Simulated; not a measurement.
# V2O3 under strain: Quadrupolar parameters

The cell is an entry of the Crystallography Open Database (COD), relaxed with PBE at fixed cell and then changed (z compressed by 3 %, ions relaxed).

```yaml
crystal:
  lattice:
    - [4.30481, -2.50135, 0.00000]
    - [4.30481, 2.50135, 0.00000]
    - [-3.01759, 0.00000, 4.51037]
  atoms:
    - { symbol: V, position: [0.16078, 0.65750, 0.97287] }
    - { symbol: V, position: [0.34250, 0.83922, 0.52713] }
    - { symbol: V, position: [0.83922, 0.34250, 0.02713] }
    - { symbol: V, position: [0.65750, 0.16078, 0.47287] }
    - { symbol: O, position: [0.92345, 0.75244, 0.24650] }
    - { symbol: O, position: [0.24756, 0.07655, 0.25350] }
    - { symbol: O, position: [0.07655, 0.24756, 0.75350] }
    - { symbol: O, position: [0.75244, 0.92345, 0.74650] }
    - { symbol: O, position: [0.42574, 0.57426, 0.75000] }
    - { symbol: O, position: [0.57426, 0.42574, 0.25000] }
```

Atoms are numbered from 1 in the order listed; like atoms form one site, named after its first atom.

Method: Kohn–Sham DFT, PBE, plane waves and PAW, scalar-relativistic, collinear spin, 420 eV cutoff, Γ-centred 9×9×8 k-points, Fermi–Dirac smearing 0.05 eV. Start moments as typed (μB): 2 on each V, none on the rest.

V_zz is the principal component of the electric field gradient with the largest magnitude, η = (V_xx − V_yy)/V_zz and C_Q = eQV_zz/h.

⁵¹V: I = 7/2, Q = -52.00 mb; O-17: I = 5/2, Q = -25.58 mb. Nuclear quadrupole moments: year-2017 set (Pyykkö).

Task: Which values are expected at the nuclei?

Result: 

| site | atoms (order as listed) | first shell | V_zz (10²¹ V/m²) | η | C_Q (MHz) |
| --- | --- | --- | --- | --- | --- |
| V | 1, 2, 3, 4 | 6 O at 1.95–2.07 Å | -1.71 | 0.74 | 2.15 |
| O5 | 5, 6, 7, 8 | 4 V at 1.95–2.07 Å | -3.55 | 0.30 | 2.19 |
| O9 | 9, 10 | 4 V at 1.97–2.04 Å | -4.07 | 0.04 | 2.52 |

With no gap above 0.1 eV, as in a metal, the gradients converge slowly in k; expect changes of a tenth or more on a denser mesh. Semilocal functionals can leave a metal where correlation in the d or f shell opens a gap in the real compound, and that would change the values at and beside V. Measured V2O3 orders antiferromagnetically, but in this run all moments are parallel, as the start or the cell imposes: fields and spin densities carried over to other atoms belong to this order alone, and gaps, moments and gradients can differ too.

Cost: the run behind this (10 atoms in its input) needed 84 s (wall time) on 4 threads of Intel Xeon Platinum 8488C (Sapphire Rapids), with a peak memory of 1.9 GiB. The command was `dft run input.yaml --threads 4 --pin off --max-ram 8192MiB --backend cpu --events-out ev --progress --plain --runs-dir out`. The host was shared, so the time is rough. The program was a development build.
